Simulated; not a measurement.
**4 guesses for Ti2SnTe3 and where they end**

Level of theory: DFT PBE, scalar-relativistic, plane waves, PAW. Settings: cutoff 420 eV, Γ-centred meshes spaced at most about 0.3 Å⁻¹, and about 0.25 Å⁻¹ or finer for metals (2π included), Gaussian smearing. No spin polarisation in the final relaxations.

Each guess was relaxed in cell and atoms at zero pressure, within the symmetry of its start. All energies are static (0 K, no zero-point motion). Coordination counts Te atoms around Sn and Ti (those within 1.25 times the shortest such distance or 1.15 times the sum of covalent radii, 1.27 where that leaves under three; a plus sign parts nearer from farther groups; the shortest distance is added where it exceeds 1.18 times the sum of covalent radii).

| guess | made from | start group | V start (Å³/atom) | end group | V end (Å³/atom) | coordination at the end | gap on mesh (eV) | E over the lowest end (meV/atom) |
| --- | --- | --- | --- | --- | --- | --- | --- | --- |
| 1 | Zr2Sb3Pd type | P-4m2 | 26.4 | ? | ? | ? | ? | ? |
| 2 | SmSi2Rh3 type | P6/mmm | 26.2 | P6/mmm | 28.0 | Ti 6, Sn 12 from 4.1 Å | 0 | 217 |
| 3 | Eu2Ge3Au type | P-6m2 | 28.0 | P-6m2 | 25.2 | Ti 9, Sn 5 | 0 | 645 |
| 4 | random cell | I4/mmm | 27.0 | I4/mmm | 30.5 | Ti 4, Sn 6 | 0 | 0 |

Guess 1 as it starts:

```cif
data_structure
_symmetry_space_group_name_H-M 'P-4m2'
_symmetry_Int_Tables_number 115
_cell_length_a 4.1545
_cell_length_b 4.1545
_cell_length_c 9.1653
_cell_angle_alpha 90.000
_cell_angle_beta 90.000
_cell_angle_gamma 90.000
_cell_volume 158.19
loop_
_atom_site_label
_atom_site_type_symbol
_atom_site_symmetry_multiplicity
_atom_site_Wyckoff_symbol
_atom_site_fract_x
_atom_site_fract_y
_atom_site_fract_z
_atom_site_occupancy
Ti1 Ti 2 g 0.50000 0.00000 0.73919 1
Sn1 Sn 1 b 0.50000 0.50000 0.00000 1
Te1 Te 2 g 0.50000 0.00000 0.38377 1
Te2 Te 1 a 0.00000 0.00000 0.00000 1
```

Problem. Predict the end of this guess and its energy over the lowest end.

Solution. It ends in space group P-4m2 (No. 115), with a = 4.190 Å, c = 8.121 Å, 23.8 Å³/atom and no gap. It lies 7 meV/atom over the lowest end, within the noise of guess 4 and below guess 2. Counting Te atoms around Sn and Ti, this end has Ti 7, Sn 4+4 and the lowest (guess 4) has Ti 4, Sn 6.

```
Ti Sn Te
1.0
     4.18967    0.00000    0.00000
     0.00000    4.18967    0.00000
     0.00000    0.00000    8.12116
Ti Sn Te
2 1 3
Cartesian
  2.0948 0.0000 5.9974
  0.0000 2.0948 2.1238
  2.0948 2.0948 0.0000
  2.0948 0.0000 3.0527
  0.0000 2.0948 5.0684
  0.0000 0.0000 0.0000
```

The zero of energy is the elements' standard structures at the same level; no fitted shifts are applied. The references include grey tin.

Problem. Is the lowest end bound against the elements?

Solution. Yes: its formation energy is −0.32 eV/atom. Whether it is stable depends on the other phases of the system, which aren't compared here.

The k mesh leaves some 4 meV/atom of noise in the energy of each metallic cell. These runs have no spin–orbit coupling, which can matter for Te. A magnetic state wasn't ruled out in cells without spin, among them P6/mmm. The reference form of Te is held partly by dispersion forces, which this level lacks. Cells relaxed within their symmetry can be saddle points. A lower structure may well exist outside this small set. Some candidate types were left out of the draw beforehand, so a known form may be missing.

Time and hardware: 4 of the runs behind this (PBE cell relaxation; inputs of 6 atoms) needed 1.7 to 11 min of wall time each, on one thread of Intel Xeon at 2.5 GHz (Skylake/Cascade Lake). Launch command: `dft run input.yaml --threads 1 --pin off --max-ram 2560MiB --backend cpu --events-out ev --progress --plain --runs-dir out`. The hosts were shared, so the times are rough. The program was a development build.
